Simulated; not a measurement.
Method: DFT PBE, scalar-relativistic, plane waves, PAW. All cells share a 420 eV cutoff and Γ-centred k meshes spaced at most about 0.3 Å⁻¹ (2π included). No spin polarisation.

All energies are static (0 K, no zero-point motion).

Task: Order these relaxed structures of Li3SeF by energy, lowest first, with the energy over the lowest of them.
1. Space group P4mm (No. 99), tetragonal, a = 4.537 Å, c = 4.900 Å. Li on a site of symmetry 2mm is surrounded by 2 F at 2.37 Å, 2 Se at 2.38 Å and 2 Li at 2.90 Å; Li on a site of symmetry 4mm has 1 Se at 2.37 Å, 1 Se at 2.53 Å and 4 Li at 2.90 Å; Se is surrounded by 5 Li at 2.37–2.38 Å and 1 Li at 2.53 Å; F is surrounded by 4 Li at 2.37 Å.
2. Space group P6_3/mmc (No. 194), hexagonal, a = 5.614 Å, c = 4.856 Å. Around Li lie 2 F at 1.97 Å, 2 Li at 2.70 Å, 4 Se at 2.81–2.95 Å and 6 Li at 2.88–2.92 Å; Se is surrounded by 12 Li at 2.81–2.95 Å; around F lie 6 Li at 1.97 Å and 2 F at 2.43 Å.

Result: 2 (0 meV/atom), 1 (308 meV/atom). Counting F or Se atoms around Li (for each partner element, those within 1.25 times its shortest distance or 1.15 times the sum of covalent radii, where it is the nearest in units of that sum or under 1.3; a plus sign parts groups by distance over the sum of covalent radii; a slash parts the counts of unlike sites): cell 2 has Li 6; cell 1 has Li 2/2+2. Both come from invented guesses. The lowest form computed isn't among them: it has the antiperovskite type, space group Pm-3m (No. 221), 12.8 Å³/atom and lies 45 meV/atom below the best shown.

Cells relaxed within their symmetry can be saddle points. Some types were kept out of the candidates beforehand, so the set may lack a known form.
